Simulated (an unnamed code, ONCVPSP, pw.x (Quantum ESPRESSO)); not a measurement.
# Cr (Z = 24): does the ONCV potential hold in the solid?

| Quantity | Value |
| --- | --- |
| Element | Cr (Z = 24) |
| Generator | ONCVPSP 4.0.1.1 (patched build) |
| Type | optimised norm-conserving Vanderbilt (ONCV) |
| Functional | PBE |
| Relativity | scalar-relativistic |
| Frozen core | [Ar] |
| Valence charge | 6 |
| Reference configuration | 3d5 4s1 |
| Partial waves | 4s: rc 2.65 bohr, ncon 3, nbas 6, qcut 2.6 1/bohr, 2 projectors, debl 3.8 Ha; p scattering state at 0.22 Ha: rc 2.85 bohr, ncon 4, nbas 8, qcut 2.6 1/bohr, 2 projectors, debl 0.4 Ha; 3d: rc 1.65 bohr, ncon 4, nbas 9, qcut 10.2 1/bohr, 2 projectors, debl 3.8 Ha; f scattering state at 0.43 Ha: rc 2.85 bohr, ncon 3, nbas 6, qcut 4.3 1/bohr, 1 projector |
| Local potential | polynomial inside 1.20 bohr (lpopt 5, dvloc0 2 Ha) |
| Core correction | Teter function, fcfact 2.25, rcfact 1.4 |

In the p channel the program set the typed energies aside and used 0.050, 0.450 Ha.

Atomic tests: cutoffs needed: 37 Ha and 42 Ha (the cutoffs (Ha) at which the residual kinetic energy of the hardest occupied pseudo-wave falls to 1 and 0.1 mHa per electron); ghost test: no bound ghost flagged; GHOST(+) flagged for p at 44.0 eV, s at 53.5 eV; configuration tests: 1 of 4 tests not solved or not reliable.

Crystal test: bcc Cr in pw.x 7.5, no spin, 16³ k-points, Fermi–Dirac smearing 0.01 Ry, cutoffs 100/400 Ry. The lattice is a test structure that the element need not adopt, and mesh and smearing are coarse. Spin polarisation and strong correlation are left out, which matters for this element.

pw.x input:

```
&control
  calculation='scf', prefix='x', pseudo_dir='./', outdir='./tmp', tstress=.true., disk_io='none'
/
&system
  ibrav=0, nat=1, ntyp=1, ecutwfc=100, ecutrho=400, nbnd=10,
  occupations='smearing', smearing='fd', degauss=0.01
/
&electrons
  conv_thr=1e-09, mixing_beta=0.4, electron_maxstep=70
/
ATOMIC_SPECIES
Cr 1.0 Cr.UPF
CELL_PARAMETERS angstrom
  -1.42510002 1.42510002 1.42510002
  1.42510002 -1.42510002 1.42510002
  1.42510002 1.42510002 -1.42510002
ATOMIC_POSITIONS crystal
Cr 0.0000 0.0000 0.0000
K_POINTS automatic
16 16 16 0 0 0
```

```bash
pw.x < Cr.scf.in > Cr.scf.out
```

Question: How does the run end?

Answer: It converges; the pressure is -3.02 GPa against -0.44 GPa from all-electron LAPW. The largest radius (2.85 bohr) exceeds half the bond length (2.33 bohr), so the spheres overlap, which is one possible source of error among others. The generator flags a localised state at positive energy (p at 44 eV). Atomic configuration tests: 1 of 4 tests not solved or not reliable. The log shows:

```
     scf convergence threshold =      1.0E-09
     Exchange-correlation= PBE
     number of k points=   145  Fermi-Dirac smearing, width (Ry)=  0.0100
     iteration #  1     ecut=   100.00 Ry     beta= 0.40
     total energy              =     -20.95480357 Ry
     estimated scf accuracy    <       0.45054235 Ry
     iteration #  2     ecut=   100.00 Ry     beta= 0.40
     total energy              =     -21.02641896 Ry
     estimated scf accuracy    <       0.00309347 Ry
     iteration #  3     ecut=   100.00 Ry     beta= 0.40
     total energy              =     -21.02869017 Ry
     estimated scf accuracy    <       0.00127641 Ry
     iteration #  4     ecut=   100.00 Ry     beta= 0.40
     total energy              =     -21.02943357 Ry
     estimated scf accuracy    <       0.00039076 Ry
     [... 2 iterations left out ...]
     iteration #  7     ecut=   100.00 Ry     beta= 0.40
     total energy              =     -21.02951528 Ry
     estimated scf accuracy    <       0.00000031 Ry
     iteration #  8     ecut=   100.00 Ry     beta= 0.40
     total energy              =     -21.02951531 Ry
     estimated scf accuracy    <       0.00000010 Ry
     iteration #  9     ecut=   100.00 Ry     beta= 0.40
     total energy              =     -21.02951532 Ry
     estimated scf accuracy    <       0.00000002 Ry
     iteration # 10     ecut=   100.00 Ry     beta= 0.40
     the Fermi energy is    13.2397 ev
!    total energy              =     -21.02951532 Ry
     estimated scf accuracy    <          9.8E-11 Ry
     smearing contrib. (-TS)   =      -0.00323567 Ry
     The total energy is F=E-TS. E is the sum of the following terms:
     one-electron contribution =       8.35120309 Ry
     hartree contribution      =       1.77820685 Ry
     xc contribution           =      -6.83150965 Ry
     ewald contribution        =     -24.32417994 Ry
     convergence has been achieved in  10 iterations
          total   stress  (Ry/bohr**3)                   (kbar)     P=      -30.17
     Message from routine punch:
     Nothing written, as per user request (disk_io='none')
```

One of the runs behind this, made with ONCVPSP, needed 5.9 s of wall time on one thread of Arm Neoverse N1. Launch command: `oncvpsp.x < Cr.dat > Cr.out`. The machine was shared, so the time is rough.
